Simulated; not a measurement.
Level of theory: DFT PBE, scalar-relativistic, plane waves, PAW. Settings: cutoff 420 eV, Γ-centred meshes spaced at most about 0.3 Å⁻¹, and about 0.25 Å⁻¹ or finer for metals (2π included), Gaussian smearing. No spin polarisation.

All energies are static (0 K, no zero-point motion).

Two forms of Pd₃PtSe₈ were relaxed alike.

A.

```xyz
12
Lattice="7.6012 0.0000 0.0000 -3.8006 6.5829 0.0000 0.0000 0.0000 5.0084" Properties=species:S:1:pos:R:3 pbc="T T T"
Pd    3.8006    0.0000    0.0000
Pd    1.9003    3.2914    0.0000
Pd   -1.9003    3.2914    0.0000
Pt    0.0000    0.0000    0.0000
Se    5.7206    1.0858    3.7081
Se    3.8006    4.4113    3.7081
Se    1.8806    1.0858    3.7081
Se    0.0000    4.3886    3.7496
Se    3.8006    2.1943    1.2588
Se    1.9200    5.4971    1.3003
Se    0.0000    2.1716    1.3003
Se   -1.9200    5.4971    1.3003
```

B.

```xyz
12
Lattice="5.7654 0.0000 0.0000 -0.0017 5.9241 0.0000 -0.0564 -0.0566 8.9591" Properties=species:S:1:pos:R:3 pbc="T T T"
Pd    0.0000    0.0000    0.0000
Pd    2.8545   -0.0283    4.4795
Pd    2.8818    2.9620    0.0000
Pt   -0.0290    2.9337    4.4795
Se    0.6087    5.1751    5.2242
Se    2.2417    0.7094    0.7398
Se    3.5083    3.6444    3.7411
Se    5.0681    2.1965    8.2196
Se    5.0986    0.6924    3.7348
Se    3.4656    5.1580    8.2193
Se    2.1990    2.2231    5.2180
Se    0.6392    3.6710    0.7395
```

Question: Which form is favoured at zero pressure, and by what margin per atom?

Answer: A is lower, by 14 meV/atom. A has space group P-3m1 (No. 164), 20.9 Å³/atom and no gap on its mesh; B has space group P-1 (No. 2), 25.5 Å³/atom and a gap of 0.78 eV. Counting Se atoms around Pd and Pt (those within 1.25 times the shortest such distance or 1.15 times the sum of covalent radii, 1.27 where that leaves under three), A has Pd 6, Pt 6 and B has Pd 4, Pt 4. B holds Se–Se pairs (shortest 2.42 Å); in A the shortest Se–Se distance is 3.24 Å. Both come from invented guesses.

The k mesh leaves some 4 meV/atom of noise in the energy of each metallic cell. No dispersion correction is applied, so the spacing and binding between layers, chains or molecules are poorly described (P-3m1, P-1), and this can change margins and order among such cells. These runs have no spin–orbit coupling, which can matter for Pt. Kohn–Sham gaps at this level usually fall short of measured ones. Cells relaxed within their symmetry can be saddle points.
